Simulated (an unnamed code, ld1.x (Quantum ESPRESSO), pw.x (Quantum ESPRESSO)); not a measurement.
# silicon (Si): does the RRKJ potential hold in the solid?

Si (Z = 14), norm-conserving RRKJ (Kleinman–Bylander form), made with ld1.x (Quantum ESPRESSO) 7.5 (LDA (PW92), scalar-relativistic). Core [Ne], reference 3s1 3p0 (charge +3). Waves: 3s (bound): rc 1.50 bohr; 3p (bound, empty): rc 1.80 bohr; 3d channel at -0.15 Ry: rc 1.75 bohr. Local part: all-electron potential smoothed inside 1.20 bohr (lloc = -2). Core correction: none. rho0 = 0.02.

Atomic tests: cutoffs needed: 40 Ry and 60 Ry (the cutoffs (Ry, on a coarse ladder) from which the occupation-weighted sum of valence levels, in a spherical-Bessel basis at the reference potential, stays within 10 and 1 mRy of its value at 400 Ry); ghost test: no extra level below or beside the all-electron valence levels (s, p, d, f tested) (spherical-Bessel basis up to 400 Ry, 20 bohr box); largest excitation error: +370 meV (all-electron minus pseudo) for 3s2 3p2.3, out of 7 test configurations.

Crystal test: fcc Si in pw.x 7.5, no spin, 15³ k-points, Fermi–Dirac smearing 0.01 Ry, cutoffs 75/300 Ry. The reference is all-electron LAPW (unnamed code) with the same functional, mesh and smearing; V0 and B0 come from Birch–Murnaghan fits to the pressures at five volumes. Errors are pseudo minus all-electron; Δ is the rms difference of the E(V) curves that follow from these fits, minima aligned, over ±6 % about the mean V0. Mesh and smearing are coarse, so the numbers serve the comparison and aren't converged zero-temperature values; the lattice is a test structure that the element need not adopt.

```json
{"V (Å³/atom)": "13.158", "P all-electron (GPa)": "5.68", "P pseudo (GPa)": "-0.06"}
{"V (Å³/atom)": "13.504", "P all-electron (GPa)": "2.89", "P pseudo (GPa)": "-2.36"}
{"V (Å³/atom)": "13.850", "P all-electron (GPa)": "0.45", "P pseudo (GPa)": "-4.38"}
{"V (Å³/atom)": "14.196", "P all-electron (GPa)": "-1.71", "P pseudo (GPa)": "-6.15"}
{"V (Å³/atom)": "14.543", "P all-electron (GPa)": "-3.61", "P pseudo (GPa)": "-7.72"}
```

All-electron: a0 = 3.818 Å (V0 = 13.92 Å³/atom), B0 = 90.0 GPa.

Pseudopotential: mean pressure error (GPa): -4.87. The pressure does not cross zero within the volumes sampled, so no fit is given. This is a poor potential for the solid.

Question: At the middle volume, how do free energy and pressure move when the wave cutoff is lowered (ecutrho kept at four times it)?

Answer:

| cutoff (Ry) | shift of F (meV/atom) | shift of P (GPa) |
| --- | --- | --- |
| 34 | +186.6 | -4.43 |
| 45 | +63.8 | -2.60 |
| 60 | +9.3 | -0.59 |

Input at the middle volume:

```
&control
  calculation='scf', prefix='x', pseudo_dir='./', outdir='./tmp', tstress=.true., disk_io='low'
/
&system
  ibrav=0, nat=1, ntyp=1, ecutwfc=75, ecutrho=300, nbnd=9,
  occupations='smearing', smearing='fd', degauss=0.01
/
&electrons
  conv_thr=1e-09, mixing_beta=0.4, electron_maxstep=70
/
ATOMIC_SPECIES
Si 1.0 Si.UPF
CELL_PARAMETERS angstrom
  0.00000000 1.90607474 1.90607474
  1.90607474 0.00000000 1.90607474
  1.90607474 1.90607474 0.00000000
ATOMIC_POSITIONS crystal
Si 0.0000 0.0000 0.0000
K_POINTS automatic
15 15 15 0 0 0
```

```bash
pw.x < Si.scf.in > Si.scf.out
```

Lines of the output:

```
Message from routine setup:
     using ibrav=0 with symmetry is DISCOURAGED, use correct ibrav instead
     lattice parameter (alat)  =       5.0939  a.u.
     unit-cell volume          =      93.4644 (a.u.)^3
     number of electrons       =         4.00
     number of Kohn-Sham states=            9
     kinetic-energy cutoff     =      75.0000  Ry
     charge density cutoff     =     300.0000  Ry
     scf convergence threshold =      1.0E-09
     Exchange-correlation= PW
     number of k points=   120  Fermi-Dirac smearing, width (Ry)=  0.0100
     iteration #  1     ecut=    75.00 Ry     beta= 0.40
     total energy              =      -8.00971455 Ry
     estimated scf accuracy    <       0.23837134 Ry
     iteration #  2     ecut=    75.00 Ry     beta= 0.40
     total energy              =      -7.98173062 Ry
     estimated scf accuracy    <       0.07235089 Ry
     iteration #  3     ecut=    75.00 Ry     beta= 0.40
     total energy              =      -7.98509816 Ry
     estimated scf accuracy    <       0.00005399 Ry
     iteration #  4     ecut=    75.00 Ry     beta= 0.40
     total energy              =      -7.98516244 Ry
     estimated scf accuracy    <       0.00000630 Ry
     iteration #  5     ecut=    75.00 Ry     beta= 0.40
     total energy              =      -7.98516269 Ry
     estimated scf accuracy    <       0.00000015 Ry
     iteration #  6     ecut=    75.00 Ry     beta= 0.40
     total energy              =      -7.98516272 Ry
     estimated scf accuracy    <          7.2E-09 Ry
     iteration #  7     ecut=    75.00 Ry     beta= 0.40
     the Fermi energy is    10.8691 ev
!    total energy              =      -7.98516272 Ry
     estimated scf accuracy    <          3.2E-10 Ry
     smearing contrib. (-TS)   =      -0.00198023 Ry
     The total energy is F=E-TS. E is the sum of the following terms:
     one-electron contribution =       4.64316300 Ry
     hartree contribution      =       0.03303704 Ry
     xc contribution           =      -2.47634207 Ry
     ewald contribution        =     -10.18304046 Ry
     convergence has been achieved in   7 iterations
          total   stress  (Ry/bohr**3)                   (kbar)     P=      -43.80
```

The run at the middle volume (120 k-points, 7 iterations) took about 12 s on one core of a shared host (Neoverse-V1, 32 threads, 247 GiB, load 16).
